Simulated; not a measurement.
**VCo: convergence with smearing width**

The system is VCo.

```xyz
2
Lattice="0.0000 2.2084 2.2084 2.2084 0.0000 2.2084 2.2084 2.2084 0.0000" Properties=species:S:1:pos:R:3 pbc="T T T"
V     2.2034    2.1485    2.2002
Co    0.0067    0.0075    0.0021
```

The cell was built by a generator and needn't be a form met in nature.

The cell isn't the ideal one: atoms moved at random, drawn with an rms of 0.05 Å.

- Program: an electronic-structure code
- Task: convergence study
- Functional: PBEsol
- Potentials or basis: built-in PAW
- Cutoff: 420 eV (not typed: the program's choice for these potentials)
- k mesh: 8 × 8 × 8
- Occupations: cold, width 0.3 eV
- Spin: collinear spin, ferromagnetic start
- Starting moments: [2.0, 2.0] μB

These are the settings of the first run; the series varies smearing width, with any setting tied to it.

Hardware: 2 threads of Arm Neoverse V2, with other jobs on the host.

Q: The values tried are 0.3 eV, 0.2 eV, 0.15 eV, 0.1 eV, 0.05 eV, 0.025 eV, 0.01 eV, 0.005 eV, loosest first. From which on does the largest force stay within 0.005 eV/Å of the tightest run that finished?

A: From 0.025 eV on.

```tsv
smearing width	energy less the tightest run, at zero smearing (meV/atom)	pressure (GPa)	largest force (eV/Å)	absolute moment (μB)	SCF cycles	CPU time (s)	peak memory (GiB)
0.3 eV	2.38	39.07	0.642	0.00	15	39	0.52
0.2 eV	1.61	39.09	0.654	0.00	15	45	0.52
0.15 eV	1.07	39.10	0.657	0.00	14	43	0.53
0.1 eV	0.37	39.11	0.655	0.00	13	39	0.53
0.05 eV	-0.01	39.13	0.666	0.00	14	40	0.53
0.025 eV	0.02	39.14	0.673	0.00	14	39	0.54
0.01 eV	0.00	39.15	0.673	0.01	29	89	0.53
0.005 eV	0.00	39.15	0.674	0.01	22	58	0.54
```

Against the tightest run, the energy stays within 1 meV/atom from 0.1 eV on; the pressure stays within 0.1 GPa from 0.3 eV on; the absolute moment stays within 0.02 μB from 0.3 eV on. Narrower smearing needs a denser k mesh, so at a fixed mesh the narrowest width isn't the most accurate. The tightest run that finished is the yardstick and may itself not be fully converged.

Caveat, for the tightest run too: the starting moments collapsed, and a magnetic state may lie lower; the PAW data sets come from PBE, with cores solved anew for the run's functional, which leaves a small shift of forces and pressure; the starting moments weren't kept.
